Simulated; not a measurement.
# How PbS (Galena, Fm-3m) expands on warming

Wanted: α(T), C_P(T) and B(T) of PbS (Galena) in the quasi-harmonic approximation.

Main program and level: unnamed code; DFT LDA, scalar-relativistic, plane waves, PAW.

The database entry behind the starting cell differs from later determinations by our own check (about 0.1 % short), so it need not match the best structure at ambient conditions.

### Step 1. Set-up

Symmetry: Fm-3m, No. 225, cubic system. The conventional cell has a = 5.931 Å, b = 5.931 Å, c = 5.931 Å, α = 90.00°, β = 90.00°, γ = 90.00°. Nearest to Pb lie 6 S at 2.97 Å. S has 6 Pb at 2.97 Å nearest. Farther neighbours and most contacts between anions are not listed.

### Step 2. Probe on a coarse mesh

A cheap single point shows whether the cell is a metal or an insulator and how far it is from rest; that sets the k-mesh and the occupations of what follows.

Contents of input.yaml:

```yaml
crystal:
  lattice:
    - [0.0, 2.96575, 2.96575]
    - [2.96575, 0.0, 2.96575]
    - [2.96575, 2.96575, 0.0]
  atoms:
    - { symbol: Pb, position: [0.0, 0.0, 0.0] }
    - { symbol: S, position: [0.5, 0.5, 0.5] }
kpoints:
  mp_grid: { grid: [6, 6, 6] }
hamiltonian:
  xc: lda
scf:
  occupations: { method: gaussian, width: 0.1 }
  lower_state_search: "off"
output:
  forces: true
  stress: true
  eigenvalues: true
```

The run is started by

```sh
$ dft run input.yaml --threads 8 --pin off --max-ram 16384MiB --backend cpu --events-out ev --progress --plain --runs-dir out
```

Numbers of over 12 decimals in the logs are rounded to 6 here.

The log of the run:

```text
Engine: dft, aarch64-unknown-linux-gnu
Pseudopotentials: kind: paw
Pseudopotential: Pb, paw, valence charge 14, recommended cutoff 420 eV (normal), Pb.paw
Pseudopotential: S, paw, valence charge 6, recommended cutoff 420 eV (normal), S.paw
Functional definition: SPW92
  exchange = slater_x
  correlation = pw_c
Crystal: 2 atoms, lattice volume = 52.172 Å³
Basis set: ecut = 420 eV, 965 PW (Γ)
Bands: 14, of which v1, the nominal top of the filled ones, is band 10 counted from 1 (9 counted from 0)
Symmetry: 48 space group operations
Space group: Fm-3m (ITA 225), of the structure as read, at distance tolerance 3.7e-5 Å
k-points: 16 of 216
Non-local potential: Pb, projectors of the file, l = 0: 2, l = 1: 2, l = 2: 2, l = 3: 2
Non-local potential: S, projectors of the file, l = 0: 2, l = 1: 2, l = 2: 2
PAW form: soft (Blöchl's): semilocal exchange-correlation on the pseudo side does not see the compensation charge
PAW frozen core: Pb, regenerated for the run's functional, and the local potential with it (the file was generated under x = pbe(κ = 0.804, μ = 0.219515), c = pbe(β = 0.066725))
PAW frozen core: S, regenerated for the run's functional, and the local potential with it (the file was generated under x = pbe(κ = 0.804, μ = 0.219515), c = pbe(β = 0.066725))
PAW one-centre angular grid: Pb, 590 points (default); XC on 64 Gauss nodes
PAW one-centre angular grid: S, 110 points (default); XC on 64 Gauss nodes
Initial density: superposition of atomic densities (neutral atoms: chi_scale 0, normalization atom), corrected by the library's trained network
Initial wavefunctions: pseudopotential atomic-orbital guess
Functional: x = slater, c = lda
SCF iter   1: F=—  HF=-12472.947457 eV  |F-HF|=—  |Δ(HF+E_count)|=         —  Δρ=5.73e-3  dr2=2.44e-2  ethr=1.77e-3  ⟨swp⟩=5.5  Hψ=1252  notcnv=0
preconditioner: auto → none  [insulator: Δε(μ)=0.166 eV  Ē_g=15.294 eV  σ=0.100 eV  W_gap=0.76  n_scr=14 (ndim 8)  ℏωp=23.0 eV  f_vac=0.000  D(μ)=0.21/eV (n_scr^D=0)  ε∞_Penn≈3.3]
SCF iter   2: F=—  HF=-12472.939953 eV  |F-HF|=—  |Δ(HF+E_count)|=   7.50e-3  Δρ=2.62e-3  dr2=5.64e-3  ethr=1.22e-4  ⟨swp⟩=1.0  Hψ=352  notcnv=0
SCF iter   3: F=—  HF=-12472.938295 eV  |F-HF|=—  |Δ(HF+E_count)|=   1.66e-3  Δρ=2.90e-4  dr2=5.23e-5  ethr=2.82e-5  ⟨swp⟩=1.8  Hψ=244  notcnv=0
SCF iter   4: F=—  HF=-12472.938282 eV  |F-HF|=—  |Δ(HF+E_count)|=   1.27e-5  Δρ=5.33e-5  dr2=9.94e-7  ethr=2.62e-7  ⟨swp⟩=2.7  Hψ=370  notcnv=0
SCF iter   5: F=—  HF=-12472.938282 eV  |F-HF|=—  |Δ(HF+E_count)|=   1.89e-7  Δρ=1.69e-5  dr2=1.47e-7  ethr=4.97e-9  ⟨swp⟩=2.0  Hψ=384  notcnv=0
SCF iter   6: F=-12472.938282 eV  HF=-12472.938282 eV  |F-HF|=5.97e-10  |Δ(HF+E_count)|=   4.26e-8  Δρ=2.36e-6  dr2=1.94e-9  ethr=5.00e-10  ⟨swp⟩=5.7  Hψ=1142  notcnv=0
SCF 1 converged in 6 iterations: F = -12472.938282 eV  dr2 = 1.94e-9
  greatest PAW one-centre occupation: 0.982 electrons in one spin orbital (limit 2), on the Pb atom at site 0 (counted from 0), in its partial waves of l = 2
SCF converged after 6 iterations
Free energy (F): -12472.938282 eV
Harris-Foulkes:  -12472.938282 eV  (|F-HF|=5.97e-10)
Internal energy: -12472.937741 eV  (E = F + TS)
E sigma→0 (E₀):  -12472.938011 eV
Entropy (-TS):   -0.000541 eV (-0.271 meV/atom)
Fermi energy:    8.227874 eV
--- Per-component energies (eV) ---
  E_band       = -60.766870
  E_kinetic    = 393.909033
  E_local      = -1226.223859  (includes V_loc(G=0)·N_el)
  E_nonlocal   = 383.619441
  E_hartree    = 473.731081
  E_xc         = -315.713233
  E_vxc        = -221.505260  (∫ρ·V_xc dr)
  E_paw        = -10668.979334  (= ΣΔE_a)
  E_vpaw       = -338.029353  (= ΣTr[D̂ρ^β])
  E_aug_tail   = 0.000049  (compensation charges beyond the density's cutoff)
  E_ewald      = -1513.356403
  E_core_change = 0.075484  (= ΣΔE_core)
  E_smearing   = -0.000541  (= −TS)
  E_closure    = -0.000000  (closes the sum)
  Σ components = -12472.938282   (vs F -12472.938282, Δ=0.00e0)
--- Forces (eV/Å), atoms counted from 1 ---
  atom   1  Pb    -0.00000000     0.00000000     0.00000000
  atom   2  S      0.00000000    -0.00000000     0.00000000
  max |Σ_I F_I| component: 4.52e-30 eV/Å
--- Stress (GPa, compression-positive) ---
       -2.638329      -0.000000      -0.000000
       -0.000000      -2.638329       0.000000
        0.000000      -0.000000      -2.638329
  P = ⅓ Tr σ = -2.6383 GPa (-26.383 kbar)
--- Band table (eV; the first three rows and the last of 16) ---
  k-point 0: bands = [... 6 lower, 2.0020, 5.9783, 5.9783, 5.9783, 13.2015, 13.2015, 13.2015, 14.7629]
  k-point 1: bands = [... 6 lower, 1.2630, 6.0540, 6.0540, 6.5051, 11.4113, 12.0228, 12.0228, 14.6688]
  k-point 2: bands = [... 6 lower, -0.0860, 6.2513, 6.2513, 7.3594, 9.4803, 10.5656, 10.5656, 15.3477]
  k-point 15: bands = [... 6 lower, 0.2198, 3.2591, 4.1357, 6.3228, 11.1752, 12.2815, 13.1272, 14.8779]
```

It took 0.35 s on 8 threads of Arm Neoverse V2, shared host; peak memory 0.31 GiB.

Reading the cycles: dr2 is the Hartree energy of the density residual (eV), the measure of convergence; HF is the Harris–Foulkes estimate of the energy, which meets the free energy F at convergence.

Numbers from this step:

| Item | Value |
| --- | --- |
| pressure | -2.638 GPa |
| volume per atom | 26.09 Å³/atom |
| gap on the k-mesh | 0.2324 eV |

The start is under -2.6 GPa at this level and looks like an insulator or semiconductor on this mesh.

### Step 3. Finding the static equilibrium

The vibrations must be taken about the equilibrium of this functional, not about the starting cell, so the structure is relaxed.

input.yaml, the sections that differ from step 2:

```yaml
kpoints:
  mp_grid: { grid: [10, 10, 10] }
scf:
  occupations: { method: gaussian, width: 0.01 }
  lower_state_search: "off"
relax:
  adjacent_minimum: "off"
  f_tol: 0.005
  max_steps: 80
  cell: { stress_tol: 0.05 }
# crystal, hamiltonian, output: as in step 2
```

The log of the run:

```text
[...]
Crystal: 2 atoms, lattice volume = 52.172 Å³
Basis set: ecut = 420 eV, 965 PW (Γ)
Bands: 14, of which v1, the nominal top of the filled ones, is band 10 counted from 1 (9 counted from 0)
Symmetry: 48 space group operations
[...]
k-points: 47 of 1000
[...]
SCF iter   1: F=—  HF=-12472.943873 eV  |F-HF|=—  |Δ(HF+E_count)|=         —  Δρ=5.54e-3  dr2=2.19e-2  ethr=1.77e-3  ⟨swp⟩=6.4  Hψ=4006  notcnv=0
[...]
SCF iter   6: F=-12472.935493 eV  HF=-12472.935493 eV  |F-HF|=1.70e-9  |Δ(HF+E_count)|=   6.87e-8  Δρ=3.00e-6  dr2=4.02e-9  ethr=5.00e-10  ⟨swp⟩=5.1  Hψ=3026  notcnv=0
SCF 1 converged in 6 iterations: F = -12472.935493 eV  dr2 = 4.02e-9
[...]
relax step   1: F+E_penalty+E_count = -12472.93549307 eV  Δ(F+E_penalty+E_count) = +0.000e0 eV  max|allowed force component| = 4.898e-30 eV/Å  Δτ_max = 0.0000 Å  P = -2.580 GPa  Ω = 52.172 Å³  (6 SCF iters, dr2 threshold 1.00e-7 eV, accepted)
Crystal: 2 atoms, lattice volume = 48.565 Å³
Basis set: ecut = 420 eV, 941 PW (Γ)
[...]
iter 1 solved again at ethr=8.91e-6 eV; its pass at ethr=3.10e-3 eV (dr2=1.78e-3 eV) is discarded
[...]
SCF iter   6: F=-12472.946631 eV  HF=-12472.946631 eV  |F-HF|=2.18e-11  |Δ(HF+E_count)|=  1.04e-10  Δρ=2.92e-7  dr2=3.32e-11  ethr=3.40e-11  ⟨swp⟩=1.3  Hψ=2037  notcnv=0
SCF 2 converged in 6 iterations: F = -12472.946631 eV  dr2 = 3.32e-11
relax step   2: F+E_penalty+E_count = -12472.94663142 eV  Δ(F+E_penalty+E_count) = -1.114e-2 eV  max|allowed force component| = 1.775e-29 eV/Å  Δτ_max = 0.0000 Å  P = +1.835 GPa  Ω = 48.565 Å³  energy of the carried Pulay correction = +3.751e-4 eV  (6 SCF iters, dr2 threshold 2.00e-7 eV, accepted)
Crystal: 2 atoms, lattice volume = 50.002 Å³
[...]
SCF iter   6: F=-12472.954280 eV  HF=-12472.954280 eV  |F-HF|=1.64e-11  |Δ(HF+E_count)|=  1.58e-10  Δρ=2.73e-7  dr2=2.66e-11  ethr=5.90e-12  ⟨swp⟩=1.2  Hψ=2021  notcnv=0
SCF 3 converged in 6 iterations: F = -12472.954280 eV  dr2 = 2.66e-11
relax step   3: F+E_penalty+E_count = -12472.95427993 eV  Δ(F+E_penalty+E_count) = -7.649e-3 eV  max|allowed force component| = 2.202e-30 eV/Å  Δτ_max = 0.0000 Å  P = -0.065 GPa  Ω = 50.002 Å³  energy of the carried Pulay correction = +2.225e-4 eV  (6 SCF iters, dr2 threshold 2.00e-7 eV, accepted)
[...]
relax step   4: F+E_penalty+E_count = -12472.95429532 eV  Δ(F+E_penalty+E_count) = -1.539e-5 eV  max|allowed force component| = 2.038e-30 eV/Å  Δτ_max = 0.0000 Å  P = +0.001 GPa  Ω = 49.951 Å³  energy of the carried Pulay correction = +2.278e-4 eV  (6 SCF iters, dr2 threshold 1.05e-8 eV, accepted)
[...]
SCF iter   8: F=-12472.954080 eV  HF=-12472.954080 eV  |F-HF|=1.82e-12  |Δ(HF+E_count)|=    0.00e0  Δρ=3.43e-10  dr2=5.99e-17  ethr=1.00e-12  ⟨swp⟩=2.6  Hψ=1780  notcnv=0
SCF 5 converged in 8 iterations: F = -12472.954080 eV  dr2 = 5.99e-17
relax step   5: F+E_penalty+E_count = -12472.95408019 eV  Δ(F+E_penalty+E_count) = +2.151e-4 eV  max|allowed force component| = 2.761e-30 eV/Å  Δτ_max = 0.0000 Å  P = -0.001 GPa  Ω = 49.951 Å³  stress off target by 1.44e-3 GPa  SCF on the basis re-selected at this cell (its energy is not comparable with the rows above)  (8 SCF iters)
basis re-selected at this cell: Δ(F+E_penalty+E_count) = +2.151e-4 eV, ΔP = -0.002 GPa vs the last step (what re-selecting the basis moved, of the pressure what is left beyond the Pulay correction that the steps carried, after the strain that the cell walked since its last selection, with what the two solves' SCF thresholds leave and, on support functions, any second-order correction that the steps lacked; it is no m [...]
SCF converged after 8 iterations
Free energy (F): -12472.954080 eV
[...]
Internal energy: -12472.954080 eV  (E = F + TS)
E sigma→0 (E₀):  -12472.954080 eV
Fermi energy:    8.902246 eV
[...]
--- Stress (GPa, compression-positive) ---
       -0.001435      -0.000000      -0.000000
       -0.000000      -0.001435      -0.000000
       -0.000000      -0.000000      -0.001435
  P = ⅓ Tr σ = -0.0014 GPa (-0.014 kbar)
--- Band table (eV; the first three rows and the last of 47) ---
  k-point 0: bands = [... 6 lower, 2.7884, 6.4656, 6.4656, 6.4656, 14.0323, 14.0323, 14.0323, 15.3543]
  k-point 1: bands = [... 6 lower, 2.4399, 6.4957, 6.4957, 6.7303, 13.0765, 13.4331, 13.4331, 15.3374]
  k-point 2: bands = [... 6 lower, 1.6377, 6.5838, 6.5838, 7.2874, 11.6730, 12.3958, 12.3958, 15.3444]
  k-point 46: bands = [... 6 lower, 0.6568, 3.7601, 4.3274, 7.3676, 11.2995, 13.0930, 13.7097, 16.1564]
--- Relaxed structure (4 steps of the walk, 4 accepted, 1 SCFs on fresh bases) ---
  F+E_penalty+E_count = -12472.95408019 eV   max|allowed force component| = 2.761e-30 eV/Å   (the final SCF, on the basis selected at the relaxed cell)
  cell:  # Å, volume = 49.9511 Å³
    - [0, 2.923065, 2.923065]
    - [2.923065, 0, 2.923065]
    - [2.923065, 2.923065, 0]
  atoms:
    - { symbol: Pb, position: [0, 0, 0] }
    - { symbol: S, position: [0.5, 0.5, 0.5] }
```

Run time: 1.8 s. Hardware: 8 threads; peak memory 0.38 GiB.

Relaxation path:

```
step  energy less that of the first step (eV)  largest force component (eV/Å)  pressure (GPa)  volume (Å³)
   1                                   0.0000                          0.0000           -2.58        52.17
   2                                  -0.0111                          0.0000            1.83        48.57
   3                                  -0.0188                          0.0000           -0.06        50.00
   4                                  -0.0188                          0.0000            0.00        49.95
  5*                                  -0.0186                          0.0000            0.00        49.95
```

Relaxation steps marked * repeat the geometry before them on a plane-wave basis chosen anew for their cell, so energy and pressure can jump there.

Forces are held to the 48 operations that the run works with; a distortion that breaks them can't arise in this run.

```
conventional cell, symmetrised  before  after  change
                         a (Å)   5.931  5.846  -1.4 %
                         b (Å)   5.931  5.846  -1.4 %
                         c (Å)   5.931  5.846  -1.4 %
              volume (Å³/atom)   26.09  24.98  -4.3 %
```

The relaxed structure:

```xyz
2
Lattice="0.0000 2.9231 2.9231 2.9231 0.0000 2.9231 2.9231 2.9231 0.0000" Properties=species:S:1:pos:R:3 pbc="T T T"
Pb    0.0000    0.0000    0.0000
S     2.9231    2.9231    2.9231
```

This step gave:

| Property | Result |
| --- | --- |
| pressure | -0.001435 GPa |
| volume per atom | 24.98 Å³/atom |
| gap on the k-mesh | 0.06444 eV |

The relaxation ends with a pressure of 0.00 GPa.

### Step 4. Relaxing to small residual forces and stress

The thresholds are tightened for a last relaxation ahead of the phonons, and where mesh or smearing change with them the cell follows.

input.yaml, the sections that differ from step 3:

```yaml
crystal:
  lattice:
    - [0.0, 2.9230646801, 2.9230646801]
    - [2.9230646801, 0.0, 2.9230646801]
    - [2.9230646801, 2.9230646801, 0.0]
  atoms:
    - { symbol: Pb, position: [0.0, 0.0, 0.0] }
    - { symbol: S, position: [0.5, 0.5, 0.5] }
kpoints:
  mp_grid: { grid: [12, 12, 12] }
relax:
  adjacent_minimum: "off"
  f_tol: 0.001
  max_steps: 60
  cell: { stress_tol: 0.01 }
# hamiltonian, scf, output: as in step 3
```

The log of the run:

```text
[...]
Crystal: 2 atoms, lattice volume = 49.951 Å³
Basis set: ecut = 420 eV, 941 PW (Γ)
Bands: 14, of which v1, the nominal top of the filled ones, is band 10 counted from 1 (9 counted from 0)
Symmetry: 48 space group operations
[...]
k-points: 72 of 1728
[...]
k-point 71: bands = [... 6 lower, 0.5922, 4.0333, 4.0333, 7.7394, 10.8570, 13.3989, 13.3989, 16.9500]
--- Relaxed structure (1 steps of the walk, 1 accepted, 1 SCFs on fresh bases) ---
[...]
cell:  # Å, volume = 49.9511 Å³
    - [0.0, 2.9230646801, 2.9230646801]
    - [2.9230646801, 0.0, 2.9230646801]
    - [2.9230646801, 2.9230646801, 0.0]
  atoms:
    - { symbol: Pb, position: [0.0, 0.0, 0.0] }
    - { symbol: S, position: [0.5, 0.5, 0.5] }
[key lines of the parts left out:]
SCF converged after 8 iterations
Free energy (F): -12472.953931 eV
Fermi energy:    8.902335 eV
P = ⅓ Tr σ = -0.0001 GPa (-0.001 kbar)
```

The job ended after 1.2 s (8 threads; peak memory 0.39 GiB).

Little changed from the start: no atom moved by 0.005 Å and no cell edge by 0.1 %.

This step gave:

```yaml
pressure: -7.66e-5 GPa
gap_on_the_k_mesh: 0.06431 eV
```

The residual pressure is -7.7e-5 GPa, small enough for phonons.

### Step 5. Relaxing at another setting

The functional, the potentials or the cutoff change, so the crystal is relaxed again at the new setting.

Changes to input.yaml since step 4:

```diff
@@ -19,2 +19,4 @@
   eigenvalues: true
+basis:
+  ecutwfc: 550.0
 relax:
```

A higher cutoff as a rule lowers the total energy; the question is whether the property still moves.

The log of the run:

```text
[...]
Crystal: 2 atoms, lattice volume = 49.951 Å³
Basis set: ecut = 550 eV, 1459 PW (Γ)
Bands: 14, of which v1, the nominal top of the filled ones, is band 10 counted from 1 (9 counted from 0)
Symmetry: 48 space group operations
[...]
k-points: 72 of 1728
[...]
k-point 71: bands = [... 6 lower, 0.5920, 4.0333, 4.0333, 7.7394, 10.8570, 13.3988, 13.3988, 16.9498]
--- Relaxed structure (1 steps of the walk, 1 accepted, 1 SCFs on fresh bases) ---
[...]
cell:  # Å, volume = 49.9511 Å³
    - [0.0, 2.9230646801, 2.9230646801]
    - [2.9230646801, 0.0, 2.9230646801]
    - [2.9230646801, 2.9230646801, 0.0]
  atoms:
    - { symbol: Pb, position: [0.0, 0.0, 0.0] }
    - { symbol: S, position: [0.5, 0.5, 0.5] }
[key lines of the parts left out:]
SCF converged after 9 iterations
Free energy (F): -12472.955091 eV
Fermi energy:    8.902257 eV
P = ⅓ Tr σ = 0.0004 GPa (0.004 kbar)
```

Run time: 1.8 s. Hardware: 8 threads; peak memory 0.44 GiB.

Little changed from the start: no atom moved by 0.005 Å and no cell edge by 0.1 %.

This step gave:

| Property | Result |
| --- | --- |
| pressure | 4.03e-4 GPa |
| gap on the k-mesh | 0.06441 eV |

The residual pressure is 4.0e-4 GPa, small enough for phonons.

(Continued in part 2 of 3.)

[Logs are printed without paths, hosts, clocks, repeated set-up lines and the standing remarks that a program may print on its own settings, such as how far it seeks lower states.]

[Hosts, paths, dates, database ids (printed as entryN), source tags and the programs' standing remarks are cut or masked in the printed files.]

[A step with changed settings may run another functional than the one named; its input shows which.]
